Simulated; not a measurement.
Polymorphs of GaAg2SbS

These are results of DFT PBE, scalar-relativistic, plane waves, PAW, not measurements. Settings: cutoff 420 eV, Γ-centred meshes spaced at most about 0.3 Å⁻¹, and about 0.25 Å⁻¹ or finer for metals (2π included), Gaussian smearing. No spin polarisation.

The zero of energy is the elements' standard structures at the same level; no fitted shifts are applied.

These are static total energies at zero pressure. The comparison covers the computed candidates alone. For metals, differences of a few meV/atom aren't resolved. These runs have no spin–orbit coupling, which can matter for Sb. The reference form of S is held partly by dispersion forces, which this level lacks.

Invented guesses were relaxed alike, and ends that match in structure were merged. ΔE counts from the first row. Coordination counts S or Sb atoms around Ag and Ga (for each partner element, those within 1.25 times its shortest distance or 1.15 times the sum of covalent radii, where it is the nearest in units of that sum or under 1.3; a slash parts the counts of unlike sites).

```tsv
#	reached from	type and space group	atoms	Å³/atom	coordination	ΔE (meV/atom)	gap on mesh (eV)
1	BiPbO2F type (Cm)	Cm (No. 8)	5	22.2	Ga 5, Ag 4	0	0.00
2	random cell	P4mm (No. 99)	5	23.3	Ga 5, Ag 4	29	0.00
3	CeZnAgP2 type (P3m1)	P3m1 (No. 156)	5	21.0	Ga 3, Ag 3/6	29	0.00
4	random cell	P4/mmm (No. 123)	5	22.2	Ga 4, Ag 5	75	0.00
```

The lowest: Space group Cm (No. 8), monoclinic, a = 8.308 Å, b = 3.654 Å, c = 7.326 Å, β = 91.4°. Ga is surrounded by 2 S at 2.47 Å, 1 Sb at 2.79 Å and 2 Sb at 2.98 Å; around Ag on its first site lie 1 S at 2.69 Å, 3 Sb at 2.86–2.94 Å and 3 Ag at 2.88–2.89 Å; Ag on its second site has 1 S at 2.55 Å, 3 Ag at 2.88–2.89 Å, 2 S at 2.90 Å and 1 Sb at 2.96 Å; Sb is surrounded by 1 Ga at 2.79 Å, 4 Ag at 2.86–2.96 Å and 2 Ga at 2.98 Å; S is surrounded by 2 Ga at 2.47 Å, 2 Ag at 2.55–2.69 Å and 2 Ag at 2.90 Å. Its energy over the elements is −0.05 eV/atom. A negative formation energy is needed for stability but isn't enough: competing phases decide. An observed structure of this formula, if there is one, may be missing.

```
CELL_PARAMETERS angstrom
4.15419 -1.82685 0.00000
4.15419 1.82685 0.00000
-0.18304 0.00000 7.32340
ATOMIC_POSITIONS crystal
Ga 0.97260 0.97260 0.02889
Ag 0.39459 0.39459 0.43901
Ag 0.69826 0.69826 0.64057
Sb 0.69471 0.69471 0.23585
S 0.43156 0.43156 0.80498
```

The second: Space group P4mm (No. 99), tetragonal, a = 4.099 Å, c = 6.938 Å. Ga is surrounded by 1 S at 2.34 Å and 4 Sb at 3.02 Å; around Ag lie 2 S at 2.57 Å, 4 Ag at 2.90 Å and 2 Sb at 3.00 Å; Sb is surrounded by 4 Ag at 3.00 Å and 4 Ga at 3.02 Å; S has 1 Ga at 2.34 Å and 4 Ag at 2.57 Å. Counting S or Sb atoms around Ag and Ga, the first and the second both have Ga 5, Ag 4. Cells relaxed within their symmetry can be saddle points. Some types were kept out of the candidates beforehand, so the set may lack a known form.
